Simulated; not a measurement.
## Band structure of SbAs

```
Sb As
1.0
     4.93354    0.00000    0.00000
    -2.46677    4.27257    0.00000
     0.00000    0.00000    6.21861
Sb As
2 2
Direct
  0.33333 0.66667 0.97119
  0.66667 0.33333 0.47119
  0.33333 0.66667 0.40481
  0.66667 0.33333 0.90481
```

Atoms are numbered in the order listed.

The structure comes from a relaxation in the same program, started in the wurtzite type, and has space group P6_3mc. Whether it is a known phase or the ground state wasn't checked.

Spin–orbit coupling is left out, though it moves levels of the heavy atoms by tenths of an eV or more.

These are results of DFT, PBE, all-electron LAPW, scalar-relativistic, not measurements.

Numerical set-up: a Γ-centred 10×10×5 k mesh, Fermi–Dirac smearing of 0.05 eV, basis error target 1 meV/atom, no spin polarisation.

Points in fractions of the reciprocal vectors of this cell: Γ (0, 0, 0), M (0.5, 0, 0), K (0.333, 0.333, 0), A (0, 0, 0.5), L (0.5, 0, 0.5), H (0.333, 0.333, 0.5). The path joins them by straight lines in the order Γ–M–K–Γ–A–L–H–A–L; legs that retrace an earlier one aren't tabulated. Energies are in eV from the Fermi level.

Q: Metal or insulator at this level of theory?

A: No gap opens: metallic or semimetallic.

Q: Tabulate bands 44 to 49, counted from the lowest band of the run, along the path.

A: 
```
k (1/Å)  point  band 44  band 45  band 46  band 47  band 48  band 49
   0.00      Γ    -2.18    -2.09    -2.09    -0.18    -0.18     2.02
   0.18           -2.40    -2.21    -1.73    -0.14     0.12     2.03
   0.37           -2.67    -2.47    -1.14     0.21     0.85     2.27
   0.55           -2.69    -2.51    -0.84     1.06     1.57     2.90
   0.74      M    -2.77    -2.50    -0.78     1.64     1.85     3.38
   0.84           -2.89    -2.25    -0.53     1.37     1.87     3.13
   0.95           -3.12    -1.65     0.03     0.90     1.79     2.61
   1.05           -3.29    -0.93     0.24     0.84     1.69     2.03
   1.16      K    -3.34    -0.28    -0.28     1.45     1.45     1.65
   1.37           -3.15    -1.34     0.11     0.42     1.71     2.12
   1.58           -2.70    -2.31    -0.72     0.02     1.24     2.09
   1.80           -2.46    -2.26    -1.62    -0.15     0.24     2.01
   2.01      Γ    -2.18    -2.09    -2.09    -0.18    -0.18     2.02
   2.14           -2.19    -2.19    -1.93    -0.10    -0.10     1.89
   2.26           -2.47    -2.47    -1.44     0.10     0.10     1.30
   2.39           -2.81    -2.81    -1.48     0.40     0.40     1.05
   2.51      A    -3.15    -2.33    -2.33     0.76     0.76     0.76
   2.70           -3.08    -2.07    -2.07     0.65     0.65     1.09
   2.88           -2.93    -1.66    -1.66     0.66     0.66     1.64
   3.07           -2.79    -1.50    -1.50     0.58     0.58     2.14
   3.25      L    -2.73    -1.47    -1.47     0.44     0.44     2.74
   3.36           -2.59    -1.33    -1.33     0.43     0.43     2.42
   3.46           -2.39    -0.95    -0.95     0.41     0.41     1.92
   3.57           -2.27    -0.55    -0.55     0.50     0.50     1.44
   3.67      H    -2.22    -0.42    -0.42     0.68     0.68     1.16
   3.89           -2.39    -0.70    -0.70     0.37     0.37     1.41
   4.10           -2.75    -1.34    -1.34     0.43     0.43     1.48
   4.31           -3.04    -2.00    -2.00     0.60     0.60     1.21
   4.52      A    -3.15    -2.33    -2.33     0.76     0.76     0.76
```

Run time: the run behind this (4 atoms in its input) took 2.9 min of wall time on one thread (processor not recorded). The program was a development build.
